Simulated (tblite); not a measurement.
# How the settings of tblite move a run on InAs

Simulated with tblite 0.8.0. This is a test of settings. The cell was built from a prototype and was relaxed with r2SCAN in plane waves (unnamed code). Not every such cell is a known phase. All runs are without spin polarisation.

Space group F-43m (No. 216), cubic; a = 6.109 Å in the conventional setting, 28.50 Å³ an atom. Around In lie 4 As at 2.65 Å; around As lie 4 In at 2.65 Å.

The base run uses GFN2-xTB on a cluster of 64 atoms.

```python
import json
from ase import Atoms
from ase.build import make_supercell
from ase.units import Bohr, GPa, Hartree
from tblite.interface import Calculator

atoms = Atoms(['In', 'As'],
              cell=[[0.0, 3.05459047, 3.05459047], [3.05459047, 0.0, 3.05459047], [3.05459047, 3.05459047, 0.0]],
              scaled_positions=[[0.0, 0.0, 0.0], [0.25, 0.25, 0.25]],
              pbc=True)
cluster = make_supercell(atoms, [[-2, 2, 2], [-2, -2, 2], [2, -2, 2]])
calc = Calculator('GFN2-xTB', cluster.numbers, cluster.positions / Bohr, lattice=cluster.cell[:] / Bohr, periodic=cluster.pbc)
calc.set('temperature', 0.02 / Hartree)
calc.set('max-iter', 150)
res = calc.singlepoint()
levels = res.get('orbital-energies') * Hartree
nv = round(res.get('orbital-occupations').sum() / 2)
cells = len(cluster) // len(atoms)
out = {'energy_per_cell': res.get('energy') * Hartree / cells, 'homo': levels[nv - 1], 'lumo': levels[nv],
       'stress': (-res.get('virial') * Hartree / cluster.get_volume() / GPa).tolist(), 'charges': res.get('charges')[:len(atoms)].tolist(), 'electrons': 2 * nv / cells}
json.dump(out, open('results.json', 'w'))
for key, value in out.items():
    print(key, value)
```

Command: `python run.py`. It took 6 s on 1 thread of Arm Neoverse V1 (shared host), peak memory 0.14 GiB.

It converged with no gap at the points read and a pressure of 5.25 GPa (positive in compression). xTB was fitted to molecules, so gaps, charges and pressures of solids can be far off.

Each further run moved one setting: temperature (electronic temperature in eV); mixer-damping (damping of the charge mixer); accuracy (scale of the thresholds); charge (charge of the whole cluster); cluster (size of the cluster in conventional cells). Changes are from the base run, which isn't itself converged in every setting; energies of another Hamiltonian, functional, basis or charge aren't compared, and those at a high electronic temperature are mostly its entropy term.

```
                          setting  how it ended  gap change (eV)  energy change (meV/atom)  pressure change (GPa)  time (s)
              temperature = 0.001     converged             0.00                       1.1                   0.00         6
              mixer-damping = 0.7     converged             0.00                       0.0                   0.00       6.2
                  accuracy = 0.01     converged             0.00                       0.0                   0.00       6.6
  charge = -2.0 (poor on purpose)     converged                –                         –                      –         6
cluster = 1x1x1 (poor on purpose)     converged             0.00                     612.1                  16.32       1.2
```

mixer-damping = 0.7 changes nothing that matters here. accuracy = 0.01 changes nothing that matters here.

No spin-orbit coupling is included; it can move band edges with weight on the heavy atoms by tenths of an eV.
